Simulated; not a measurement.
# The graphene monolayer under a gate

Wanted: Fermi level and gate voltage of the graphene monolayer as it is charged.

Program: an electronic-structure code. Level of theory: plane-wave DFT, PBE-D3(BJ), built-in PAW. Results are calculated unless marked as measured.

## (1) Set-up

The cell holds 2 atoms: 2 C. Its edges and angles: a = 2.467 Å, b = 2.467 Å, c = 31.000 Å, α = 90.0°, β = 90.0°, γ = 120.0°. Vacuum lies along c.

## (2) Relaxing the slab

The starting cell is a guess, so the in-plane lattice and the atoms are relaxed first, with the slab cut off from its images along the normal.

input.yaml reads:

```yaml
crystal:
  lattice:
    - [2.467, 0.0, 0.0]
    - [-1.2335, 2.1364846711, 0.0]
    - [0.0, 0.0, 31.0]
  atoms:
    - { symbol: C, position: [0.6666666667, 0.3333333333, 0.5] }
    - { symbol: C, position: [0.3333333333, 0.6666666667, 0.5] }
  periodic: [true, true, false]
kpoints:
  mp_grid: { grid: [18, 18, 1] }
hamiltonian:
  xc: pbe
  dispersion: d3bj
scf:
  occupations: { method: fermi_dirac, width: 0.05 }
  convergence: { dr2_threshold: 1.0e-09 }
relax:
  f_tol: 0.004
  max_steps: 90
  cell: {}
output:
  write_potential: true
  write_density: true
  volumetric_format: npy
```

Command:

```sh
$ dft run input.yaml --threads 4 --pin off --max-ram 8192MiB --backend cpu --events-out ev --progress --plain --runs-dir out
```

Numbers of over 12 decimals in the logs are rounded to 6 here.

Output:

```text
Warning: relax.cell: scf.convergence.dr2_threshold = 1e-9 eV is looser than the 2e-10 eV advised for a relaxation that steers and ends on the stress (1e-10 eV for each atom of the cell: 2). What an SCF threshold leaves in a stress goes as its square root, and in the free energy as the threshold itself, and one threshold admits the most on a small cell: [figures from the program's tests cut] Set scf.convergence.dr2_threshold to 2e-10 eV or tighter. The threshold is an SCF's pass mark: one that does not reach it within its budget of iterations ends unconverged, or closes short of it on a stop that the run arms, and scf.convergence.dr2_threshold's page says what that costs each kind of run
Engine: dft, x86_64-unknown-linux-gnu
Pseudopotentials: kind: paw
Pseudopotential: C, paw, valence charge 4, recommended cutoff 420 eV (normal), C.paw
Functional definition: PBE
  parameter kappa = 0.804
  parameter beta = 0.066725
  exchange = pbe_x(kappa = kappa, mu = beta*pi^2/3)
  correlation = pbe_c(beta = beta)
Crystal: 2 atoms, lattice volume = 163.392 Å³
Basis set: ecut = 420 eV, 3073 PW (Γ), exchange–correlation on 36×36×432 points (8 copies of the dense FFT grid, shifted against one another)
Bands: 8, of which v1, the nominal top of the filled ones, is band 4 counted from 1 (3 counted from 0)
Symmetry: 24 space group operations
Space group: P6/mmm (ITA 191), of the structure as read, at distance tolerance 5.5e-5 Å
k-points: 37 of 324
Non-local potential: C, projectors of the file, l = 0: 2, l = 1: 2, l = 2: 1
PAW form: soft (Blöchl's): semilocal exchange-correlation on the pseudo side does not see the compensation charge
PAW one-centre angular grid: C, 110 points (default); XC on 64 Gauss nodes
Initial density: superposition of atomic densities (neutral atoms: chi_scale 0, normalization atom), corrected by the library's trained network
Initial wavefunctions: pseudopotential atomic-orbital guess
Functional: x = pbe(κ = 0.804, μ = 0.219515), c = pbe(β = 0.066725)
SCF iter   1: F=—  HF=-502.061255 eV  |F-HF|=—  |Δ(HF+E_count)|=         —  Δρ=1.39e-3  dr2=2.74e-3  ethr=1.77e-3  ⟨swp⟩=8.3  Hψ=2943  notcnv=0
preconditioner: auto → LDOS  [metal: Δε(μ)=0.000 eV  Ē_g=16.196 eV  σ=0.050 eV  W_gap=0.00  n_scr=16 (ndim 8)  ℏωp=8.2 eV  f_vac=0.847  D(μ)=0.12/eV (n_scr^D=2)  β→1.0]
SCF iter   2: F=—  HF=-502.061244 eV  |F-HF|=—  |Δ(HF+E_count)|=   1.12e-5  Δρ=3.41e-4  dr2=2.39e-4  ethr=3.43e-5  ⟨swp⟩=4.7  Hψ=1175  notcnv=0
SCF iter   3: F=—  HF=-502.061169 eV  |F-HF|=—  |Δ(HF+E_count)|=   7.54e-5  Δρ=5.58e-5  dr2=2.96e-6  ethr=2.98e-6  ⟨swp⟩=2.8  Hψ=684  notcnv=0
SCF iter   4: F=—  HF=-502.061206 eV  |F-HF|=—  |Δ(HF+E_count)|=   3.69e-5  Δρ=5.05e-6  dr2=3.66e-8  ethr=3.69e-8  ⟨swp⟩=3.4  Hψ=736  notcnv=0
SCF iter   5: F=—  HF=-502.061212 eV  |F-HF|=—  |Δ(HF+E_count)|=   6.69e-6  Δρ=1.03e-6  dr2=1.62e-9  ethr=4.57e-10  ⟨swp⟩=3.3  Hψ=530  notcnv=0
SCF iter   6: F=-502.061212 eV  HF=-502.061212 eV  |F-HF|=1.05e-11  |Δ(HF+E_count)|=   2.71e-9  Δρ=4.47e-8  dr2=6.94e-12  ethr=1.25e-11  ⟨swp⟩=10.2  Hψ=1705  notcnv=0
SCF 1 converged in 6 iterations: F = -502.061212 eV  dr2 = 6.94e-12
  greatest PAW one-centre occupation: 0.672 electrons in one spin orbital (limit 2), on the C atom at site 1 (counted from 0), in its partial waves of l = 0
relax step   1: F+E_penalty+E_count = -502.06121244 eV  Δ(F+E_penalty+E_count) = +0.000e0 eV  max|allowed force component| = 3.331e-16 eV/Å  Δτ_max = 0.0000 Å  P = -0.220 N/m  Ω = 163.392 Å³  fix = [c, alpha, beta]  reactions: c -0.000 N/m  (6 SCF iters, accepted)
Crystal: 2 atoms, lattice volume = 163.287 Å³
Initial density: handed on by an earlier stage of this run
Initial wavefunctions: those handed on with the density
iter 1 solved again at ethr=1.09e-7 eV; its pass at ethr=3.10e-3 eV (dr2=8.75e-6 eV) is discarded
SCF iter   1: F=—  HF=-502.061260 eV  |F-HF|=—  |Δ(HF+E_count)|=         —  Δρ=6.91e-5  dr2=8.69e-6  ethr=1.09e-7  ⟨swp⟩=2.7  Hψ=2150  notcnv=0
preconditioner: auto → LDOS  [metal: Δε(μ)=0.000 eV  Ē_g=16.154 eV  σ=0.050 eV  W_gap=0.00  n_scr=16 (ndim 8)  ℏωp=8.2 eV  f_vac=0.858  D(μ)=0.12/eV (n_scr^D=2)  β→1.0]
SCF iter   2: F=—  HF=-502.061273 eV  |F-HF|=—  |Δ(HF+E_count)|=   1.35e-5  Δρ=2.73e-5  dr2=1.29e-6  ethr=1.09e-7  ⟨swp⟩=2.1  Hψ=555  notcnv=0
SCF iter   3: F=—  HF=-502.061281 eV  |F-HF|=—  |Δ(HF+E_count)|=   7.42e-6  Δρ=1.25e-6  dr2=2.23e-9  ethr=1.61e-8  ⟨swp⟩=2.9  Hψ=545  notcnv=0
SCF iter   4: F=-502.061281 eV  HF=-502.061281 eV  |F-HF|=2.45e-10  |Δ(HF+E_count)|=   5.62e-8  Δρ=1.93e-7  dr2=9.43e-11  ethr=1.25e-11  ⟨swp⟩=9.9  Hψ=1671  notcnv=0
SCF 2 converged in 4 iterations: F = -502.061281 eV  dr2 = 9.43e-11
relax step   2: F+E_penalty+E_count = -502.06128056 eV  Δ(F+E_penalty+E_count) = -6.813e-5 eV  max|allowed force component| = 2.220e-16 eV/Å  Δτ_max = 0.0000 Å  P = -0.081 N/m  Ω = 163.287 Å³  energy of the carried Pulay correction = +3.638e-5 eV  fix = [c, alpha, beta]  reactions: c -0.000 N/m  (4 SCF iters, accepted)
Crystal: 2 atoms, lattice volume = 163.226 Å³
iter 1 solved again at ethr=3.70e-8 eV; its pass at ethr=3.10e-3 eV (dr2=2.96e-6 eV) is discarded
SCF iter   1: F=—  HF=-502.061282 eV  |F-HF|=—  |Δ(HF+E_count)|=         —  Δρ=4.03e-5  dr2=2.94e-6  ethr=3.70e-8  ⟨swp⟩=2.6  Hψ=2152  notcnv=0
preconditioner: auto → LDOS  [metal: Δε(μ)=0.000 eV  Ē_g=16.155 eV  σ=0.050 eV  W_gap=0.00  n_scr=16 (ndim 8)  ℏωp=8.2 eV  f_vac=0.858  D(μ)=0.12/eV (n_scr^D=2)  β→1.0]
SCF iter   2: F=—  HF=-502.061297 eV  |F-HF|=—  |Δ(HF+E_count)|=   1.54e-5  Δρ=1.58e-5  dr2=4.33e-7  ethr=3.67e-8  ⟨swp⟩=2.1  Hψ=497  notcnv=0
SCF iter   3: F=—  HF=-502.061307 eV  |F-HF|=—  |Δ(HF+E_count)|=   9.42e-6  Δρ=6.41e-7  dr2=5.20e-10  ethr=1.25e-11  ⟨swp⟩=9.6  Hψ=2167  notcnv=0
SCF iter   4: F=-502.061307 eV  HF=-502.061307 eV  |F-HF|=5.14e-11  |Δ(HF+E_count)|=   3.22e-8  Δρ=4.18e-8  dr2=1.19e-12  ethr=6.50e-12  ⟨swp⟩=6.7  Hψ=1662  notcnv=0
SCF 3 converged in 4 iterations: F = -502.061307 eV  dr2 = 1.19e-12
relax step   3: F+E_penalty+E_count = -502.06130679 eV  Δ(F+E_penalty+E_count) = -2.623e-5 eV  max|allowed force component| = 3.516e-16 eV/Å  Δτ_max = 0.0000 Å  P = +0.000 N/m  Ω = 163.226 Å³  energy of the carried Pulay correction = +5.762e-5 eV  fix = [c, alpha, beta]  reactions: c +0.000 N/m  (4 SCF iters, accepted)
Initial wavefunctions: pseudopotential atomic-orbital guess (no wavefunctions were taken with the density)
iter 1 solved again at ethr=2.53e-7 eV; its pass at ethr=3.10e-3 eV (dr2=2.02e-5 eV) is discarded
SCF iter   1: F=—  HF=-502.061224 eV  |F-HF|=—  |Δ(HF+E_count)|=         —  Δρ=2.12e-6  dr2=8.83e-10  ethr=2.53e-7  ⟨swp⟩=5.0  Hψ=4273  notcnv=0
eigensolver tolerance schedule: the retry pair's looser diagonalisation over-reported the residual by 22920.31 of it (diagonalisation noise at an unbounded share of the residual, at the tolerance the schedule requests for it); recorded, not acted on — ethr = c·dr2/N_el stays at c = 1.0e-1
preconditioner: auto → LDOS  [metal: Δε(μ)=0.000 eV  Ē_g=16.152 eV  σ=0.050 eV  W_gap=0.00  n_scr=16 (ndim 8)  ℏωp=8.2 eV  f_vac=0.858  D(μ)=0.12/eV (n_scr^D=2)  β→1.0]
SCF iter   2: F=—  HF=-502.061251 eV  |F-HF|=—  |Δ(HF+E_count)|=   2.77e-5  Δρ=2.60e-7  dr2=2.31e-11  ethr=1.10e-11  ⟨swp⟩=17.8  Hψ=2889  notcnv=0
SCF iter   3: F=-502.061251 eV  HF=-502.061251 eV  |F-HF|=3.05e-11  |Δ(HF+E_count)|=  1.39e-10  Δρ=1.64e-8  dr2=1.88e-13  ethr=1.00e-12  ⟨swp⟩=5.4  Hψ=1491  notcnv=0
SCF 4 converged in 3 iterations: F = -502.061251 eV  dr2 = 1.88e-13
relax step   4: F+E_penalty+E_count = -502.06125127 eV  Δ(F+E_penalty+E_count) = +5.552e-5 eV  max|allowed force component| = 4.071e-16 eV/Å  Δτ_max = 0.0000 Å  P = -0.002 N/m  Ω = 163.226 Å³  fix = [c, alpha, beta]  reactions: c -0.000 N/m  stress off target by 1.99e-3 N/m on what of the cell is left free  SCF on the basis re-selected at this cell (its energy is not comparable with the rows above)  (3 SCF iters)
basis re-selected at this cell: Δ(F+E_penalty+E_count) = +5.552e-5 eV, ΔP = -0.002 N/m vs the last step (what re-selecting the basis moved, of the pressure what is left beyond the Pulay correction that the steps carried, after the strain that the cell walked since its last selection, with what the two solves' SCF thresholds leave and, on support functions, any second-order correction that the steps lacked; it is no m [...]
WARN: The output density's exchange-correlation potential varies sharply where the density is thin. Do not read a vacuum level from v_tot or v_xc, or from such a field of the output density. On a cell that repeats whose density bears no net charge and no dipole along the vacuum's axis use v_es (v_loc + v_h of the components); under efield.dipole_correction with no amplitude use v_es + v_field, which holds any externa [...]
SCF converged after 3 iterations
Free energy (F): -502.061251 eV
Harris-Foulkes:  -502.061251 eV  (|F-HF|=3.05e-11)
Internal energy: -502.060396 eV  (E = F + TS)
E sigma→0 (E₀):  -502.060823 eV
Entropy (-TS):   -0.000856 eV (-0.428 meV/atom)
Fermi energy:    -4.243916 eV
--- Per-component energies (eV) ---
  E_band       = -107.160837
  E_kinetic    = 181.656118
  E_local      = -8123.254202  (includes V_loc(G=0)·N_el)
  E_nonlocal   = 54.581573
  E_hartree    = 3956.103514
  E_xc         = -95.927989
  E_vxc        = -118.750624  (∫ρ·V_xc dr)
  E_paw        = -198.682718  (= ΣΔE_a)
  E_vpaw       = -13.600757  (= ΣTr[D̂ρ^β])
  E_aug_tail   = 0.000015  (compensation charges beyond the density's cutoff)
  E_ewald      = 3723.640417
  E_disp       = -0.177123  (pairwise vdW)
  E_smearing   = -0.000856  (= −TS)
  E_closure    = -0.000000  (closes the sum)
  Σ components = -502.061251   (vs F -502.061251, Δ=0.00e0)
--- Forces (eV/Å), atoms counted from 1 ---
  atom   1  C      0.00000000     0.00000000     0.00000000
  atom   2  C      0.00000000    -0.00000000     0.00000000
  max |Σ_I F_I| component: 7.40e-17 eV/Å
--- 2D stress c σ (N/m, compression-positive) ---
       -0.001990       0.000000       0.000000
        0.000000      -0.001990       0.000000
        0.000000       0.000000      -0.000000
  P = ½ c Tr σ = -0.0020 N/m
--- Band table (eV; the first three rows and the last of 37) ---
  k-point 0: bands = ["-23.7692", "-11.8670", "-7.2922", "-7.2922", "-0.9840", "-0.2225", "0.2189", "0.3386"]
  k-point 1: bands = ["-23.6964", "-11.7797", "-7.5903", "-7.4488", "-0.8850", "-0.1220", "0.3204", "0.4399"]
  k-point 2: bands = ["-23.4781", "-11.5190", "-8.4087", "-7.8650", "-0.5881", "0.1793", "0.6252", "0.7438"]
  k-point 36: bands = ["-16.8508", "-16.8508", "-14.8154", "-4.2439", "-4.2439", "6.3709", "8.6300", "8.6300"]
  the weakly bound empty levels are not read free of the cell's end (no_gap_told)
--- Relaxed structure (3 steps of the walk, 3 accepted, 1 SCFs on fresh bases) ---
  F+E_penalty+E_count = -502.06125127 eV   max|allowed force component| = 4.071e-16 eV/Å   (the final SCF, on the basis selected at the relaxed cell)
  cell:  # Å, volume = 163.2259 Å³
    - [2.465746, 0, 0]
    - [-1.232873, 2.135399, 0]
    - [0, 0, 31.0]
  atoms:
    - { symbol: C, position: [0.666667, 0.333333, 0.5] }
    - { symbol: C, position: [0.333333, 0.666667, 0.5] }
```

It took 3.4 s on 4 threads of Intel Xeon Platinum 8488C (Sapphire Rapids), shared host; peak memory 0.5 GiB; 8.8 s of CPU time.

Little changed from the start: no atom moved by 0.005 Å and no cell edge by 0.1 %.

Numbers from this step:

* energy at zero smearing: -502.0608 eV

The lattice constant a goes from 2.467 to 2.466 Å.

[end of part 1 of 3]

[Logs are printed without paths, hosts, clocks, repeated set-up lines and the standing remarks that a program may print on its own settings, such as how far it seeks lower states.]

[Hosts, paths, dates, database ids (printed as entryN), source tags and the programs' standing remarks are cut or masked in the printed files.]

[Maps of the electrostatic potential energy from the program leave out the sawtooth potential of an applied field or a dipole correction, so their vacuum need not be flat; planar profiles and work functions include it.]
